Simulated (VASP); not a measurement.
VASP inputs for BeTe (strained wurtzite)

INCAR

```
ISIF = 2
ENCUT = 520
PREC = Accurate
NBANDS = 16
EDIFF = 1E-7
SIGMA = 0.02
LREAL = .FALSE.
GGA = PE
LWAVE = .FALSE.
LASPH = .TRUE.
IBRION = -1
ISMEAR = -1
NELM = 120
NSW = 0
LCHARG = .FALSE.
```

KPOINTS

```
KPOINTS created by Atomic Simulation Environment
0
Gamma
12 12 4
0 0 0
```

KPOINTS_OPT

```
special points
7
Reciprocal
0.0000000000 0.0000000000 0.0000000000 1
0.5000000000 0.0000000000 0.0000000000 1
0.3333333333 0.3333333333 0.0000000000 1
0.0000000000 0.0000000000 0.5000000000 1
0.5000000000 0.0000000000 0.5000000000 1
0.3333333333 0.3333333333 0.5000000000 1
0.0000000000 0.5000000000 0.0000000000 1
```

POSCAR

```
Be Te
 1.0000000000000000
     4.1460756938823362    0.0000000000288676    0.0000000000000000
    -2.0730378469661681    3.5906068769008637    0.0000000000000000
     0.0000000000000000    0.0000000000000000    6.5087247597999998
 Be  Te
   2   2
Cartesian
 -0.0000000000166670  2.3937379179435321 -0.0098083596482497
  2.0730378469328339  1.1968689589861998  3.2445540202517504
 -0.0000000000166670  2.3937379179435321  2.4505801445732494
  2.0730378469328339  1.1968689589861998  5.7049425244732506
```

VASP ran with the recommended PBE PAW datasets (16 valence electrons in the cell).

Question: Predict the results.

Answer: gap between bands v and c 2.12 eV; least direct gap 2.17 eV; pressure -2.9 GPa; largest force 0.03 eV/Å.

Band v is the last that the valence electrons fill when counted band by band, and c is the next. Levels in eV from the top of v:

| point | v−1 | v | c | c+1 |
| --- | --- | --- | --- | --- |
| Γ | -0.08 | 0.00 | 2.17 | 3.27 |
| M | -2.11 | -1.05 | 2.12 | 3.66 |
| K | -2.73 | -2.42 | 2.68 | 5.71 |
| A | -0.79 | -0.79 | 2.76 | 2.76 |
| L | -1.72 | -1.72 | 2.54 | 2.54 |
| H | -1.36 | -1.36 | 3.44 | 3.44 |

Run time: the PBE single point behind this (4 atoms in its input) took 74 s (wall time) on one MPI rank of Intel Xeon Platinum 8488C. The command was `mpirun -np 1 vasp_std`. The host was shared with other jobs, which can slow a run.
